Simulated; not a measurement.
All numbers below come from DFT PBE, scalar-relativistic, plane waves, PAW. Cutoff 420 eV, Γ-centred meshes of about 0.25 Å⁻¹ or finer for metals and 0.3 Å⁻¹ for insulators (2π included), Gaussian smearing. No spin polarisation.

These are static total energies at zero pressure.

Two relaxed structures of SrTa₂O₅:

A.

```xyz
8
Lattice="3.9624 0.0000 0.0000 0.0000 3.9624 0.0000 0.0000 0.0000 7.3078" Properties=species:S:1:pos:R:3 pbc="T T T"
Sr    0.0000    0.0000    0.0000
Ta    1.9812    1.9812    5.1994
Ta    1.9812    1.9812    2.1083
O     1.9812    1.9812    0.0000
O     0.0000    1.9812    5.3027
O     1.9812    0.0000    5.3027
O     0.0000    1.9812    2.0050
O     1.9812    0.0000    2.0050
```

B.

```xyz
16
Lattice="1.9231 -5.4519 0.0000 1.9231 5.4519 0.0000 0.0000 0.0000 11.1835" Properties=species:S:1:pos:R:3 pbc="T T T"
Sr    1.9231   -3.2786    8.3876
Sr    1.9231    3.2786    2.7959
Ta    1.9231    4.0446   10.4187
Ta    1.9231   -4.0446    0.7648
Ta    1.9231    4.0446    6.3566
Ta    1.9231   -4.0446    4.8269
O     1.9231   -4.9675   10.0576
O     1.9231   -1.9941   10.6416
O     1.9231    4.9675    1.1259
O     1.9231    1.9941    0.5419
O     1.9231   -4.9675    6.7176
O     1.9231   -1.9941    6.1337
O     1.9231    4.9675    4.4658
O     1.9231    1.9941    5.0498
O     1.9231    3.7377    8.3876
O     1.9231   -3.7377    2.7959
```

Question: Which form is favoured at zero pressure, and by what margin per atom?

Answer: A is lower, by 21 meV/atom. A has space group P4/mmm (No. 123), 14.3 Å³/atom and no gap on its mesh; B has space group Cmcm (No. 63), 14.7 Å³/atom and a gap of 0.16 eV. Counting O atoms around Sr and Ta (those within 1.25 times the shortest such distance or 1.15 times the sum of covalent radii, 1.27 where that leaves under three; a plus sign parts nearer from farther groups), A has Sr 12, Ta 5 and B has Sr 6, Ta 5+1. In A, around Sr lie 12 O at 2.80–2.82 Å and 8 Ta at 3.51 Å; Ta is surrounded by 4 O at 1.98 Å, 1 O at 2.11 Å, 1 Ta at 3.09 Å and 4 Sr at 3.51 Å; O on a site of symmetry 4/mmm is surrounded by 2 Ta at 2.11 Å, 4 Sr at 2.80 Å and 8 O at 2.82 Å; 1 more site not described. In B, Sr has 6 O at 2.38–2.59 Å, 4 Ta at 3.37 Å and 2 Ta at 3.64 Å; Ta is surrounded by 5 O at 1.93–2.10 Å, 1 O at 2.43 Å, 1 Ta at 3.20 Å, 2 Sr at 3.37 Å, 2 Ta at 3.60 Å and 1 Sr at 3.64 Å; around O on a site of symmetry m lie 1 Ta at 1.93 Å, 1 Ta at 2.10 Å and 1 Sr at 2.38 Å; 2 more sites not described. Both come from trial cells of a structure search, whose lowest cell (Cmmm, 12.6 Å³/atom) lies 169 meV/atom below the lower of the two.

For metals, differences of a few meV/atom aren't resolved. These runs have no spin–orbit coupling, which can matter for Ta. Kohn–Sham gaps at this level usually fall short of measured ones. Trial moments fell under 0.15 μB along the way in P4/mmm; another start might hold them. Small gaps are read on the mesh alone, and bands can cross between its points. Cells relaxed within their symmetry can be saddle points. Some types were kept out of the candidates beforehand, so the set may lack a known form.

Wall times, where recorded: PBE single point (2 runs, 8 atoms), 22 to 23 s each; PBE cell relaxation (3 runs, 8 to 16 atoms), 77 s to 15 min each. They ran on one thread of Arm Neoverse V1. Launch command: `dft run input.yaml --threads 1 --pin off --max-ram 2560MiB --backend cpu --events-out ev --progress --plain --runs-dir out`. Each time covers all that its run computed. The hosts were shared with other jobs. The program was a development build.
